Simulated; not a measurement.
Theory: DFT PBE, scalar-relativistic, plane waves, PAW. Settings: cutoff 420 eV, Γ-centred meshes spaced at most about 0.3 Å⁻¹, and about 0.25 Å⁻¹ or finer for metals (2π included), Gaussian smearing. No spin polarisation.

The zero of energy is the elements' standard structures at the same level; no fitted shifts are applied.

Temperature and zero-point effects are left out. Only the structures computed here compete, so a lower one can exist. The reference form of C is held partly by dispersion forces, which this level lacks.

A search for Nb3C2 gave 7 distinct relaxed structures. Coordination counts C atoms around Nb (those within 1.25 times the shortest such distance or 1.15 times the sum of covalent radii, 1.27 where that leaves under three; a plus sign parts nearer from farther groups). Cells relaxed within their symmetry can be saddle points.

Question: What is the best candidate for Nb3C2?

Answer: The one with space group P-3m1 (No. 164), reached from: A-type sesquioxide type (P-3m1). It has a = 3.166 Å, c = 7.557 Å, 13.1 Å³/atom, no gap on the mesh. Around Nb on a site of symmetry -3m lie 6 C at 2.26 Å; Nb on a site of symmetry 3m is surrounded by 3 C at 2.15 Å; around C lie 6 Nb at 2.15–2.26 Å. Its energy over the elements is −0.51 eV/atom. A negative formation energy is needed for stability but isn't enough: competing phases decide. An observed structure of this formula, if there is one, may be missing.

```yaml
crystal:
  lattice:
    - [3.16643, 0.00000, 0.00000]
    - [-1.58321, 2.74220, 0.00000]
    - [0.00000, 0.00000, 7.55684]
  atoms:
    - { symbol: Nb, position: [0.00000, 0.00000, 0.00000] }
    - { symbol: Nb, position: [0.33333, 0.66667, 0.67244] }
    - { symbol: Nb, position: [0.66667, 0.33333, 0.32756] }
    - { symbol: C, position: [0.33333, 0.66667, 0.17659] }
    - { symbol: C, position: [0.66667, 0.33333, 0.82341] }
```

Question: How much higher is the P6/mmm structure with 17.9 Å³/atom and coordination Nb 4 (reached from: random cell)?

Answer: 2.08 eV/atom. It has no gap on its mesh. It holds C–C pairs (shortest 1.33 Å).

Question: How much higher is the Pm-3m structure with 14.6 Å³/atom and coordination Nb 2+4 (reached from: random cell)?

Answer: 1.45 eV/atom. It has no gap on its mesh.
